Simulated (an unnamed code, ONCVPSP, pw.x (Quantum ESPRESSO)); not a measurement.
**From atom to crystal: ONCV potential for tin (Sn)**

Sn, optimised norm-conserving Vanderbilt (ONCV), made with ONCVPSP 4.0.1.1 (patched build) (PBE, scalar-relativistic). Core [Kr] 4d10, reference 5s2 (charge +2). Waves: 5s: rc 2.10 bohr, ncon 4, nbas 7, qcut 3 1/bohr, 2 projectors, debl 3.9 Ha; p scattering state at 0.15 Ha: rc 1.90 bohr, ncon 4, nbas 8, qcut 4.9 1/bohr, local; d scattering state at 0.38 Ha: rc 1.90 bohr, ncon 4, nbas 8, qcut 4.9 1/bohr, 2 projectors, debl 4 Ha. Local part: the p channel. Core correction: Teter function fitted to the true core (icmod 2), fcfact 0.2.

In the p channel the program set the typed energies aside and used 0.050 Ha.

Crystal test: diamond Sn in pw.x 7.5, no spin, 8³ k-points, Fermi–Dirac smearing 0.01 Ry, cutoffs 60/240 Ry. The reference is all-electron LAPW (unnamed code) with the same functional, mesh and smearing; V0 and B0 come from Birch–Murnaghan fits to the pressures at five volumes. Errors are pseudo minus all-electron; Δ is the rms difference of the E(V) curves that follow from these fits, minima aligned, over ±6 % about the mean V0. Mesh and smearing are coarse, so the numbers serve the comparison and aren't converged zero-temperature values; the lattice is a test structure that the element need not adopt.

All-electron: a0 = 6.661 Å (V0 = 36.95 Å³/atom), B0 = 35.1 GPa.

Question: How far does the potential miss the all-electron equation of state?

Answer: mean pressure error (GPa): -1.90; a0 (Å): 6.545; a0 error (%): -1.74; B0 error (%): +15.1; Δ (meV/atom): 15.6. This is a poor potential for the solid.

```tsv
V (Å³/atom)	P all-electron (GPa)	P pseudo (GPa)
34.936	2.25	0.14
35.856	1.13	-0.86
36.775	0.16	-1.73
37.694	-0.67	-2.47
38.614	-1.39	-3.10
```

Question: At the middle volume, how do free energy and pressure move when the wave cutoff is lowered (ecutrho kept at four times it)?

Answer:

```csv
cutoff (Ry),shift of F (meV/atom),shift of P (GPa)
27,+70.3,-0.02
36,+55.4,-0.21
48,+8.9,-0.25
```

The run at the middle volume (29 k-points, 11 iterations) took about 55 s on one core of a shared host (Neoverse-N1, 64 threads, 124 GiB, load 54).
